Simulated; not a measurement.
Computed with an electronic-structure code, DFT PBE, scalar-relativistic, plane waves, PAW. All cells share a 420 eV cutoff and Γ-centred k meshes spaced at most about 0.3 Å⁻¹ (about 0.25 or finer for metals, 2π included). No spin polarisation.

Temperature and zero-point effects are left out.

Two relaxed structures of SiC₄:

1.

```yaml
crystal:
  lattice:
    - [4.08765, 0.00000, 0.00000]
    - [-1.92683, 3.87782, 0.00000]
    - [-0.44474, -1.22904, 7.22202]
  atoms:
    - { symbol: Si, position: [0.45994, 0.22103, 0.75934] }
    - { symbol: Si, position: [0.54006, 0.77897, 0.24066] }
    - { symbol: C, position: [0.89893, 0.38606, 0.92261] }
    - { symbol: C, position: [0.45789, 0.44771, 0.40664] }
    - { symbol: C, position: [0.54211, 0.55229, 0.59335] }
    - { symbol: C, position: [0.10107, 0.61394, 0.07739] }
    - { symbol: C, position: [0.65023, 0.90055, 0.69398] }
    - { symbol: C, position: [0.02222, 0.86710, 0.19478] }
    - { symbol: C, position: [0.97778, 0.13290, 0.80522] }
    - { symbol: C, position: [0.34977, 0.09945, 0.30601] }
```

2.

```yaml
crystal:
  lattice:
    - [2.46991, 0.00000, 0.00000]
    - [-1.23495, 2.13900, 0.00000]
    - [0.00000, 0.00000, 26.71631]
  atoms:
    - { symbol: Si, position: [0.33333, 0.66667, 0.75000] }
    - { symbol: Si, position: [0.66667, 0.33333, 0.25000] }
    - { symbol: C, position: [0.33333, 0.66667, 0.91763] }
    - { symbol: C, position: [0.33333, 0.66667, 0.08237] }
    - { symbol: C, position: [0.33333, 0.66667, 0.41763] }
    - { symbol: C, position: [0.33333, 0.66667, 0.58237] }
    - { symbol: C, position: [0.66667, 0.33333, 0.58237] }
    - { symbol: C, position: [0.66667, 0.33333, 0.91763] }
    - { symbol: C, position: [0.66667, 0.33333, 0.08237] }
    - { symbol: C, position: [0.66667, 0.33333, 0.41763] }
```

**Question.** Which form is favoured at zero pressure, and by what margin per atom?

**Answer.** Cell 2 is lower, by 0.39 eV/atom. Cell 1 has space group P-1 (No. 2), 11.4 Å³/atom and a gap of 0.35 eV on its mesh; cell 2 has space group P6_3/mmc (No. 194), 14.1 Å³/atom and no gap. Counting C atoms around Si (those within 1.25 times the shortest such distance or 1.15 times the sum of covalent radii; a plus sign parts nearer from farther groups; the shortest distance is added where it is long for a bond), cell 1 has Si 4+1 and cell 2 has Si 26 from 4.5 Å. Cell 1 holds C–C chains (shortest 1.35 Å); cell 2 holds Si–Si nets (shortest 2.47 Å) and C–C nets (shortest 1.43 Å). Even the lower one lies +0.19 eV/atom against the reference forms of the elements (uncorrected), so neither is stable at this level. In cell 1, around Si lie 4 C at 1.89–1.92 Å and 1 C at 2.32 Å; C on its first site has 1 C at 1.35 Å, 1 C at 1.47 Å and 1 Si at 1.89 Å; C on its second site has 1 C at 1.36 Å, 1 C at 1.45 Å and 1 Si at 1.92 Å; 2 more sites not described. In cell 2, around Si lie 6 Si at 2.47 Å; C on its first site has 3 C at 1.43 Å; C on its second site is surrounded by 3 C at 1.43 Å. Origin: cell 1, invented, then shaken at random and relaxed again; cell 2, invented.

Weakly bound directions are ill-defined at this level, which has no dispersion term (P6_3/mmc), and this can change margins and order among such cells. Kohn–Sham gaps at this level usually fall short of measured ones. Cells relaxed within their symmetry can be saddle points.
